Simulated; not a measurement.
A plane-wave DFT run (scalar-relativistic PAW potentials unless the input names others): input and command.

```yaml
crystal:
  lattice:
    - [0.0, 3.7849153318, 3.7849153318]
    - [3.7849153318, 0.0, 3.7849153318]
    - [3.7849153318, 3.7849153318, 0.0]
  atoms:
    - { symbol: Ca, position: [0.25, 0.25, 0.25] }
    - { symbol: Ca, position: [0.75, 0.75, 0.75] }
    - { symbol: Bi, position: [0.0, 0.0, 0.0] }
basis:
  ecutwfc: 420
kpoints:
  mp_grid: { grid: [10, 10, 10] }
hamiltonian:
  xc: pbe
scf:
  occupations: { method: gaussian, width: 0.1 }
  mixing: { algorithm: msr1, beta: 0.1, ndim: 8 }
output:
  forces: true
  eigenvalues: true
  stress: true
```

```bash
dft run input.yaml --threads 1 --pin off --max-ram 2560MiB --backend cpu --events-out ev --progress --plain --runs-dir out
```

Abridged log:
```
Basis set: ecut = 420 eV, 2109 PW (Γ), exchange–correlation on 72×72×72 points (8 copies of the dense FFT grid, shifted against one another)
Bands: 22, of which v1, the nominal top of the filled ones, is band 18 counted from 1 (17 counted from 0)
Symmetry: 48 space group operations
k-points: 47 of 1000
SCF iter   1: F=—  HF=-16032.235260 eV  |F-HF|=—  |Δ(HF+E_count)|=         —  Δρ=1.81e-3  dr2=6.94e-3  ethr=1.77e-3  ⟨swp⟩=7.5  Hψ=5428  notcnv=0
SCF iter   2: F=—  HF=-16032.236097 eV  |F-HF|=—  |Δ(HF+E_count)|=   8.37e-4  Δρ=1.63e-3  dr2=5.61e-3  ethr=1.98e-5  ⟨swp⟩=1.9  Hψ=1555  notcnv=0
SCF iter   3: F=—  HF=-16032.236146 eV  |F-HF|=—  |Δ(HF+E_count)|=   4.88e-5  Δρ=7.54e-4  dr2=1.60e-3  ethr=1.60e-5  ⟨swp⟩=2.0  Hψ=1101  notcnv=0
SCF iter   4: F=—  HF=-16032.235829 eV  |F-HF|=—  |Δ(HF+E_count)|=   3.17e-4  Δρ=3.75e-4  dr2=1.65e-4  ethr=4.57e-6  ⟨swp⟩=2.0  Hψ=1200  notcnv=0
SCF iter   5: F=—  HF=-16032.235822 eV  |F-HF|=—  |Δ(HF+E_count)|=   6.87e-6  Δρ=9.23e-5  dr2=1.51e-5  ethr=4.72e-7  ⟨swp⟩=2.0  Hψ=1251  notcnv=0
SCF iter   6: F=—  HF=-16032.235818 eV  |F-HF|=—  |Δ(HF+E_count)|=   3.83e-6  Δρ=4.56e-5  dr2=4.71e-6  ethr=4.31e-8  ⟨swp⟩=2.0  Hψ=1198  notcnv=0
SCF iter   7: F=—  HF=-16032.235818 eV  |F-HF|=—  |Δ(HF+E_count)|=   7.92e-7  Δρ=1.88e-5  dr2=6.69e-7  ethr=1.34e-8  ⟨swp⟩=2.0  Hψ=1230  notcnv=0
SCF iter   8: F=-16032.235817 eV  HF=-16032.235817 eV  |F-HF|=1.06e-8  |Δ(HF+E_count)|=   1.84e-7  Δρ=3.33e-6  dr2=2.00e-8  ethr=2.86e-10  ⟨swp⟩=5.8  Hψ=5421  notcnv=0
SCF 1 converged in 8 iterations: F = -16032.235817 eV  dr2 = 2.00e-8
SCF converged after 8 iterations
Free energy (F): -16032.235817 eV
Harris-Foulkes:  -16032.235817 eV  (|F-HF|=1.06e-8)
Internal energy: -16032.225911 eV  (E = F + TS)
E sigma→0 (E₀):  -16032.230864 eV
Entropy (-TS):   -0.009906 eV (-3.302 meV/atom)
Fermi energy:    7.664122 eV
--- Forces (eV/Å), atoms counted from 1 ---
  atom   1  Ca     0.00000000     0.00000000     0.00000000
  atom   2  Ca     0.00000000     0.00000000     0.00000000
  atom   3  Bi     0.00000000     0.00000000     0.00000000
--- Stress (GPa, compression-positive) ---
       -0.012577       0.000000       0.000000
        0.000000      -0.012577       0.000000
        0.000000       0.000000      -0.012577
  P = ⅓ Tr σ = -0.0126 GPa (-0.126 kbar)
```

Apart from outputs, empty bands and the relaxation, which only the reference makes, the input differs from a reference run on usual settings in scf.mixing.algorithm: not typed → "msr1"; scf.mixing.beta: not typed → 0.1; scf.mixing.ndim: not typed → 8. The reference, at the same geometry, ended its own course with pressure -0.01 GPa, largest force 0.000 eV/Å, no gap on the mesh. This run converged in 8 SCF iterations with an energy at zero smearing within 0.01 meV/atom of the reference's, pressure -0.01 GPa, largest force 0.000 eV/Å, no gap on the mesh.

It took 5.7 s on 1 thread of Intel(R) Xeon(R) Platinum 8375C CPU @ 2.90GHz (Ice Lake) (shared host), peak memory 0.44 GiB.